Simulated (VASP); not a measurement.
**A VASP 6.6.1 single-point calculation on MgTe**

INCAR

```
ISIF = 2
ISMEAR = 1
NELM = 66
EDIFF = 1E-7
NBANDS = 11
LREAL = .FALSE.
LCHARG = .FALSE.
IBRION = -1
GGA = PE
NSW = 0
LASPH = .TRUE.
SIGMA = 0.2
LWAVE = .FALSE.
ENCUT = 520
PREC = Accurate
```

KPOINTS

```
KPOINTS created by Atomic Simulation Environment
0
Gamma
8 8 8
0 0 0
```

POSCAR

```
Mg Te
 1.0000000000000000
    -0.0297540428000000    2.9456502359000001    2.9456502359000001
     2.9456502359000001   -0.0297540428000000    2.9456502359000001
     2.9456502359000001    2.9456502359000001   -0.0297540428000000
 Mg  Te
   1   1
Cartesian
  0.0000000000000000  0.0000000000000000  0.0000000000000000
  2.9307732145000003  2.9307732145000003  2.9307732145000003
```

The recommended PBE PAW datasets give the neutral cell 8 valence electrons.

Command

```
mpirun -np 1 vasp_std
```

OSZICAR

```
N       E                     dE             d eps       ncg     rms          rms(c)
DAV:   1     0.207109795962E+02    0.20711E+02   -0.30848E+03  1446   0.559E+02
DAV:   2    -0.503975652237E+01   -0.25751E+02   -0.24511E+02  1719   0.818E+01
DAV:   3    -0.645428742636E+01   -0.14145E+01   -0.14079E+01  1798   0.202E+01
DAV:   4    -0.646920157353E+01   -0.14914E-01   -0.14913E-01  1624   0.240E+00
DAV:   5    -0.646947053244E+01   -0.26896E-03   -0.26896E-03  1726   0.326E-01    0.329E+00
DAV:   6    -0.630492976144E+01    0.16454E+00   -0.23441E-01  1538   0.173E+00    0.218E+00
DAV:   7    -0.626743003994E+01    0.37500E-01   -0.18013E-01  1592   0.159E+00    0.872E-01
DAV:   8    -0.626681662344E+01    0.61342E-03   -0.83233E-03  1559   0.451E-01    0.189E-01
DAV:   9    -0.626684140074E+01   -0.24777E-04   -0.24679E-04  1712   0.961E-02    0.709E-02
DAV:  10    -0.626684498095E+01   -0.35802E-05   -0.18527E-05  1601   0.225E-02    0.142E-02
DAV:  11    -0.626684600654E+01   -0.10256E-05   -0.38621E-06  1666   0.103E-02    0.134E-02
DAV:  12    -0.626684536932E+01    0.63722E-06   -0.12797E-07  1627   0.215E-03    0.341E-03
DAV:  13    -0.626684530958E+01    0.59739E-07   -0.18697E-07  1014   0.157E-03
   1 F= -.62668453E+01 E0= -.62673380E+01  d E =0.147806E-02
```

From OUTCAR

```
k-points           NKPTS =     65   k-points in BZ     NKDIM =     65   number of bands    NBANDS=     11

   NELECT =       8.0000    total number of electrons

   dimension x,y,z NGX =    32 NGY =   32 NGZ =   32
   dimension x,y,z NGXF=    64 NGYF=   64 NGZF=   64

  energy-cutoff  :      520.00
  volume of cell :       51.89
      direct lattice vectors                 reciprocal lattice vectors
    -0.029754043  2.945650236  2.945650236    -0.167191374  0.168897408  0.168897408
     2.945650236 -0.029754043  2.945650236     0.168897408 -0.167191374  0.168897408
     2.945650236  2.945650236 -0.029754043     0.168897408  0.168897408 -0.167191374

 k-points in reciprocal lattice and weights: KPOINTS created by Atomic Simulation Env
   0.00000000  0.00000000  0.00000000       0.002
   0.12500000  0.00000000 -0.00000000       0.012
   0.25000000  0.00000000 -0.00000000       0.012
   0.37500000 -0.00000000 -0.00000000       0.012
   0.50000000  0.00000000 -0.00000000       0.006
   0.12500000  0.12500000 -0.00000000       0.012
   0.25000000  0.12500000 -0.00000000       0.023
   0.37500000  0.12500000 -0.00000000       0.023
   ...

 E-fermi :   4.8284

 k-point     1 :       0.0000    0.0000    0.0000
  band No.  band energies     occupation
      1      -6.8033      2.00000
      2       4.6402      2.03580
      3       4.6402      2.03580
      4       4.7865      1.34653
      5       6.9501     -0.00000
      6      10.6077      0.00000
      7      10.6077      0.00000
      8      10.8275      0.00000
      9      12.9254      0.00000
     10      12.9254      0.00000
     11      13.0754      0.00000

 k-point     2 :       0.1250    0.0000   -0.0000
  band No.  band energies     occupation
      1      -6.6726      2.00000
      2       3.4351      2.00000
      3       4.5536      2.06534
      4       4.6740      1.96517
      5       7.8364     -0.00000
      6      10.4916      0.00000
      7      10.7911      0.00000
      8      10.9439      0.00000
      9      11.6301      0.00000
     10      11.7257      0.00000
     11      12.6855      0.00000

 k-point     3 :       0.2500    0.0000   -0.0000
  band No.  band energies     occupation
      1      -6.3157      2.00000
      2       1.6760      2.00000
      3       4.3693      2.00549
      4       4.4666      2.02819
      5       8.1812     -0.00000
      6      10.0489      0.00000
      7      10.1307      0.00000
      8      11.2288      0.00000
      9      12.1811      0.00000
     10      12.3008      0.00000
     11      12.5407      0.00000

 k-point     4 :       0.3750   -0.0000   -0.0000
  band No.  band energies     occupation
      1      -5.8726      2.00000
      2       0.3018      2.00000
      3       4.2122      2.00012
      4       4.2895      2.00093
      5       7.9962     -0.00000
      6       9.3535      0.00000
      7       9.4530      0.00000
      8      11.0491      0.00000
      9      13.6417      0.00000
     10      13.9247      0.00000
     11      14.2252      0.00000

 k-point     5 :       0.5000    0.0000   -0.0000
  band No.  band energies     occupation
      1      -5.6483      2.00000
      2      -0.2433      2.00000
      3       4.1534      2.00002
      4       4.2229      2.00016
      5       7.9081     -0.00000
      6       9.1124      0.00000
      7       9.2201      0.00000
      8      10.8447      0.00000
      9      15.0114      0.00000
     10      15.6981      0.00000
     11      16.0073      0.00000

 ...

  Total        0.4147894      0.4147894      0.4147894      0.0905149      0.0905149      0.0905149
  in kB       12.8066063     12.8066063     12.8066063      2.7946440      2.7946440      2.7946440
  external PRESSURE =      12.8066063 kB  Pullay stress =       0.0000000 kB

 POSITION                                       TOTAL-FORCE (eV/Angst)
 -----------------------------------------------------------------------------------
      0.00000      0.00000      0.00000        -0.000000     -0.000000      0.000000
      2.93077      2.93077      2.93077         0.000000      0.000000     -0.000000
 -----------------------------------------------------------------------------------
    total drift:                               -0.000000     -0.000000      0.000000

  FREE ENERGIE OF THE ION-ELECTRON SYSTEM (eV)
  ---------------------------------------------------
  free  energy   TOTEN  =        -6.2668453096 eV

  energy  without entropy=       -6.2683233681  energy(sigma->0) =       -6.26733800
```

It converged. Results: gap between bands v and c on the k mesh 0.34 eV; least direct gap on the k mesh 2.16 eV; pressure 1.3 GPa. Band v is the last that the valence electrons fill when counted band by band, and c is the next.

On sound settings PBE gives a gap of 0.34 eV on its mesh and a pressure of 1.3 GPa for the intended cell.

The run took about 27 s on one core of a shared host (Intel Xeon Platinum 8488C) and held 0.19 GiB at most.
